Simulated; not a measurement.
## RbCa$_{2}$Ta$_{3}$O$_{10}$: input and output

input.yaml

```yaml
crystal:
  lattice:
    - [4.0068314, 0.04566106, -0.06842263]
    - [0.04566106, 3.87694834, -0.08432394]
    - [-0.26685824, -0.32887536, 15.79574708]
  atoms:
    - { symbol: Ca, position: [0.496524, 0.495191, 0.14646] }
    - { symbol: Ca, position: [0.50521, 0.506408, 0.856658] }
    - { symbol: O, position: [0.980189, 0.987719, 0.402898] }
    - { symbol: O, position: [0.010941, 0.006353, 0.597744] }
    - { symbol: O, position: [0.002217, 0.514742, 0.263539] }
    - { symbol: O, position: [0.486521, 0.995092, 0.265013] }
    - { symbol: O, position: [0.009549, 0.509468, 0.736436] }
    - { symbol: O, position: [0.509874, 0.996147, 0.736412] }
    - { symbol: O, position: [0.996621, 0.506841, 0.996073] }
    - { symbol: O, position: [0.498564, 0.992693, 0.000526] }
    - { symbol: O, position: [0.991096, 0.993056, 0.120032] }
    - { symbol: O, position: [0.000375, 0.017677, 0.878307] }
    - { symbol: Rb, position: [0.496058, 0.507442, 0.504542] }
    - { symbol: Ta, position: [0.985677, 0.990267, 0.999635] }
    - { symbol: Ta, position: [0.991633, 0.997339, 0.281606] }
    - { symbol: Ta, position: [0.003188, 0.009781, 0.718399] }
kpoints:
  mp_grid: { grid: [5, 5, 2], shift: [0.0, 0.5, 0.0] }
magnetization:
  spin_polarized: false
scf:
  occupations: { method: fermi_dirac }
  lower_state_search: "off"
  max_iter: 200
hamiltonian:
  pseudopotentials: { kind: paw }
  xc: { exchange: slater, correlation: pbe }
basis:
  ecutwfc: 420
  fft_grid_basis: typed
output:
  forces: true
  stress: true
  eigenvalues: true
  bader: true
  populations: true
  elf: true
  write_potential: true
  volumetric_format: npy
  dos:
    e_range: [-12, 8]
    de: 0.05
    projected: { site_lists: { Ca: [Ca], O: [O], Rb: [Rb], Ta: [Ta] } }
checkpoint:
  read: saved_state
```

The run starts from an earlier solution of this cell. 

Parts of the output:

```
Pseudopotentials: kind: paw
Pseudopotential: Ca, paw, valence charge 10, recommended cutoff 420 eV (normal), Ca.paw
Pseudopotential: O, paw, valence charge 6, recommended cutoff 420 eV (normal), O.paw
Pseudopotential: Rb, paw, valence charge 9, recommended cutoff 420 eV (normal), Rb.paw
Pseudopotential: Ta, paw, valence charge 13, recommended cutoff 420 eV (normal), Ta.paw
Functional definition: unnamed
  exchange = slater_x
  correlation = pbe_c
Crystal: 16 atoms, lattice volume = 245.163 Å³
Basis set: ecut = 420 eV, 4813 PW (Γ), exchange–correlation on 54×54×216 points (8 copies of the dense FFT grid, shifted against one another)
Bands: 80, of which v1, the nominal top of the filled ones, is band 64 counted from 1 (63 counted from 0)
Symmetry: 1 space group operations
Space group: P1 (ITA 1), of the structure as read, at distance tolerance 6.3e-5 Å
k-points: 26 of 50 (time reversal used)
Initial density: read from a saved state, or passed on in memory by an earlier SCF of this step, an earlier step, the calling program or the single point that the run made first
Functional: x = slater, c = pbe(β = 0.0667)
Free energy (F): -40916.1598 eV
Harris-Foulkes:  -40916.1598 eV  (|F-HF|=1.93e-8)
Internal energy: -40916.1597 eV  (E = F + TS)
E sigma→0 (E₀):  -40916.1598 eV
Entropy (-TS):   -0.0001 eV (-0.007 meV/atom)
Fermi energy:    7.5856 eV
--- Per-component energies (eV) ---
  E_band       = -1161.3820
  E_kinetic    = 3544.8043
  E_local      = -12266.1919  (includes V_loc(G=0)·N_el)
  E_nonlocal   = 861.0359
  E_hartree    = 4772.1713
  E_xc         = -1708.8253
  E_vxc        = -1969.5814  (∫ρ·V_xc dr)
  E_paw        = -29703.2022  (= ΣΔE_a)
  E_vpaw       = -875.8214  (= ΣTr[D̂ρ^β])
  E_aug_tail   = 0.0244  (compensation charges beyond the density's cutoff)
  E_ewald      = -6419.6955
  E_core_change = 3.7193  (= ΣΔE_core)
  E_smearing   = -0.0001  (= −TS)
--- Forces (eV/Å), atoms counted from 1 ---
  atom   1  Ca    -0.1236     0.0293     0.6410
  atom   2  Ca     0.0192     0.0077    -0.7332
  atom   3  O      0.4349     0.5682    -5.0083
  atom   4  O     -0.3673    -0.2444     4.6155
  atom   5  O     -0.2616    -1.5056    -1.6256
  atom   6  O      0.4329     0.3006    -1.4879
  atom   7  O      0.1253    -0.1718     1.3973
  atom   8  O     -0.1859     0.2692     1.2426
  atom   9  O      0.0958    -1.0912     0.1330
  atom  10  O     -0.3614     0.2113    -0.0325
  atom  11  O      0.2195     0.5371     2.0925
  atom  12  O     -0.1151    -0.2030    -1.4269
  atom  13  Rb    -0.0008     0.0139     0.0112
  atom  14  Ta     0.1713     0.6937    -0.6548
  atom  15  Ta    -0.3181     0.6472     5.7317
  atom  16  Ta     0.2349    -0.0621    -4.8957
--- Stress (GPa, compression-positive) ---
      -18.7702      -1.2488       2.8685
       -1.2488      -9.3844       2.9845
        2.8685       2.9845     -23.6856
  P = ⅓ Tr σ = -17.2801 GPa (-172.801 kbar)
--- Bader charges: 16 sites ---
  site symbol  charge [e]  shift [e]
     0     Ca      1.6001     0.0001
     1     Ca      1.6005     0.0000
     2      O     -1.0266     0.0022
     3      O     -1.0477     0.0024
     4      O     -1.2440     0.0029
     5      O     -1.2640     0.0017
     6      O     -1.2479     0.0025
     7      O     -1.2626     0.0016
     8      O     -1.2661     0.0032
     9      O     -1.2929     0.0020
    10      O     -1.3198     0.0019
    11      O     -1.3148     0.0015
    12     Rb      0.8768     0.0000
    13     Ta      2.8079     0.0088
    14     Ta      2.6915     0.0066
    15     Ta      2.7097     0.0064
```

Origin: a known structure type with other elements, at an estimated volume, so it need not be a known compound. Caveats: atoms or cell far from equilibrium.

The run behind this (16 atoms in its input) took 4.5 min on one thread (processor not recorded). The program was a development build.
